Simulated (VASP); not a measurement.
# MgI₂: G0W0 on PBE

MgI₂, P-3m1 (no. 164), 3 atoms in the cell. PBE, GW; PAW potentials I_GW, Mg_GW (PBE set).

GW scheme: G0W0; Iterations: 1; Orbital cutoff (eV): 250; Response cutoff (eV): 160; Empty bands, in units of the plane waves under the response cutoff: 1; Frequency points: 72.

## Input

INCAR.step1:
```
SYSTEM = MgI2
PREC     = Accurate       ! precision mode
ENCUT    = 250            ! plane-wave cutoff, eV
ISMEAR   = 0              ! smearing method
SIGMA    = 0.05           ! smearing width, eV
LASPH    = .True.         ! aspherical terms in the spheres
LREAL    = .False.        ! projectors in reciprocal space
GGA      = PE             ! functional
ALGO     = Normal         ! electronic algorithm
EDIFF    = 1E-8           ! SCF threshold, eV
NELM     = 150            ! most SCF steps
LWAVE    = .True.         ! write WAVECAR
LCHARG   = .False.        ! write CHGCAR
KPAR     = 2             
```

INCAR.step2, as INCAR.step1 but for:
```
- ALGO = Normal
- NELM = 150
+ ALGO = Exact
+ NELM = 1
+ ISTART = 1
+ NBANDS = 476
+ LOPTICS = .True.
```

INCAR.step3, as INCAR.step2 but for:
```
- ALGO = Exact
- NELM = 1
- EDIFF = 1E-8
- LWAVE = .True.
- LOPTICS = .True.
+ ALGO = EVGW0
+ NBANDSGW = 12
+ ENCUTGW = 160
+ NOMEGA = 72
+ PRECFOCK = Low
+ LWAVE = .False.
+ NELMGW = 1
```

KPOINTS:
```
Automatic mesh
0
Gamma
  4 4 2
  0 0 0
```

POSCAR:
```
MgI2
1.0
    4.1400000000      0.0000000000      0.0000000000
   -2.0700000000      3.5853451717      0.0000000000
    0.0000000000      0.0000000000      6.8800000000
I Mg
2 1
Direct
    0.6666666667      0.3333333333      0.7500000000
    0.3333333333      0.6666666667      0.2500000000
    0.0000000000      0.0000000000      0.0000000000
```

Commands (each step's output is kept before the next begins):
```
cat potpaw_PBE.64/I_GW/POTCAR potpaw_PBE.64/Mg_GW/POTCAR > POTCAR
cp INCAR.step1 INCAR
mpirun -np 4 vasp_std > vasp.out
cp INCAR.step2 INCAR
mpirun -np 4 vasp_std > vasp.out
cp INCAR.step3 INCAR
mpirun -np 4 vasp_std > vasp.out
```

## Result

- Quasiparticle gap on the mesh (eV): 5.22
- Gap of the starting point on the mesh (eV): 3.47
- Quasiparticle gap at the zone centre (eV): 5.37
- Starting gap at the zone centre (eV): 3.61
- Correction of the gap between the band edges on the mesh (eV): 1.75
- Shift of the valence top (eV): -1.26
- Shift of the conduction bottom (eV): 0.49
- Z of the valence top at the zone centre: 0.78

Levels near the gap:

| k point | band | start (eV) | quasiparticle (eV) |
|---|---|---|---|
| 0 0 0 | 5 | 1.99 | 0.71 |
| 0 0 0 | 6 | 2.34 | 1.08 |
| 0 0 0 | 7 | 2.36 | 1.10 |
| 0 0 0 | 8 | 2.36 | 1.10 |
| 0 0 0 | 9 | 5.97 | 6.46 |
| 0 0 0 | 10 | 7.21 | 7.60 |
| 0 0 0 | 11 | 9.16 | 9.70 |
| 0 0 0 | 12 | 9.16 | 9.70 |
| 0.5 -0 0.5 | 5 | 1.24 | -0.06 |
| 0.5 -0 0.5 | 6 | 1.28 | -0.04 |
| 0.5 -0 0.5 | 7 | 1.52 | 0.21 |
| 0.5 -0 0.5 | 8 | 1.67 | 0.36 |
| 0.5 -0 0.5 | 9 | 5.83 | 6.32 |
| 0.5 -0 0.5 | 10 | 7.46 | 7.75 |
| 0.5 -0 0.5 | 11 | 8.02 | 8.35 |
| 0.5 -0 0.5 | 12 | 8.35 | 8.72 |

Limits: spin-orbit coupling is left out, which can change the gap by several tenths of an eV or more with I.

VASP 6.6.1 took 95 s on 4 cores (AMD EPYC 9R45 (Zen 5)), a shared host.
